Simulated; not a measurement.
Level of theory: DFT PBE, scalar-relativistic, plane waves, PAW. All cells share a 420 eV cutoff and Γ-centred k meshes spaced at most about 0.3 Å⁻¹ (about 0.25 or finer for metals, 2π included). No spin polarisation.

Each guess is relaxed in cell and atoms at zero pressure, on a coarse mesh first where it starts far from rest and then on a converged one. The steps can't lower the symmetry of the start, but it can rise. Energies are static (0 K, no zero-point motion).

Two unrelaxed guesses for PdPt₂Se₃:

A.

```cif
data_structure
_symmetry_space_group_name_H-M 'P-3m1'
_symmetry_Int_Tables_number 164
_cell_length_a 4.0044
_cell_length_b 4.0044
_cell_length_c 9.7235
_cell_angle_alpha 90.000
_cell_angle_beta 90.000
_cell_angle_gamma 120.000
_cell_volume 135.03
loop_
_atom_site_label
_atom_site_type_symbol
_atom_site_symmetry_multiplicity
_atom_site_Wyckoff_symbol
_atom_site_fract_x
_atom_site_fract_y
_atom_site_fract_z
_atom_site_occupancy
Pd1 Pd 1 a 0.00000 0.00000 0.00000 1
Pt1 Pt 2 d 0.33333 0.66667 0.67351 1
Se1 Se 2 d 0.33333 0.66667 0.15392 1
Se2 Se 1 b 0.00000 0.00000 0.50000 1
```

B.

```cif
data_structure
_symmetry_space_group_name_H-M 'P6/mmm'
_symmetry_Int_Tables_number 191
_cell_length_a 6.3548
_cell_length_b 6.3548
_cell_length_c 3.4795
_cell_angle_alpha 90.000
_cell_angle_beta 90.000
_cell_angle_gamma 120.000
_cell_volume 121.69
loop_
_atom_site_label
_atom_site_type_symbol
_atom_site_symmetry_multiplicity
_atom_site_Wyckoff_symbol
_atom_site_fract_x
_atom_site_fract_y
_atom_site_fract_z
_atom_site_occupancy
Pd1 Pd 1 a 0.00000 0.00000 0.00000 1
Pt1 Pt 2 c 0.66667 0.33333 0.00000 1
Se1 Se 3 g 0.50000 0.50000 0.50000 1
```

Question: Do they relax into the same structure? If not, which is lower?

Answer: No. A ends lower, by 0.57 eV/atom. A: P-3m1 at 22.5 Å³/atom → P-3m1 at 18.6 Å³/atom; B: P6/mmm at 20.3 Å³/atom → P6/mmm at 21.8 Å³/atom. Counting Se atoms around Pd and Pt (those within 1.25 times the shortest such distance or 1.15 times the sum of covalent radii; the shortest distance is added where it is long for a bond), the end of A has Pd 6, Pt 6 and the end of B has Pd 12 from 3.7 Å, Pt 6. End of A. Conventional cell: a = 3.743 Å, c = 9.191 Å. Pd is surrounded by 6 Se at 2.69 Å; Pt has 6 Se at 2.59–2.67 Å; around Se on a site of symmetry 3m lie 3 Pt at 2.59 Å and 3 Pd at 2.69 Å; 1 more site not described. End of B. Conventional cell: a = 6.497 Å, c = 3.582 Å. Pd has 2 Pd at 3.58 Å, 12 Se at 3.71 Å and 6 Pt at 3.75 Å; Pt has 6 Se at 2.59 Å, 5 Pt at 3.58–3.75 Å and 3 Pd at 3.75 Å; around Se lie 4 Pt at 2.59 Å, 4 Se at 3.25 Å, 2 Se at 3.58 Å and 4 Pd at 3.71 Å.

Ends held by symmetry can be saddle points. Spin–orbit coupling, which can matter for Pt, is left out.
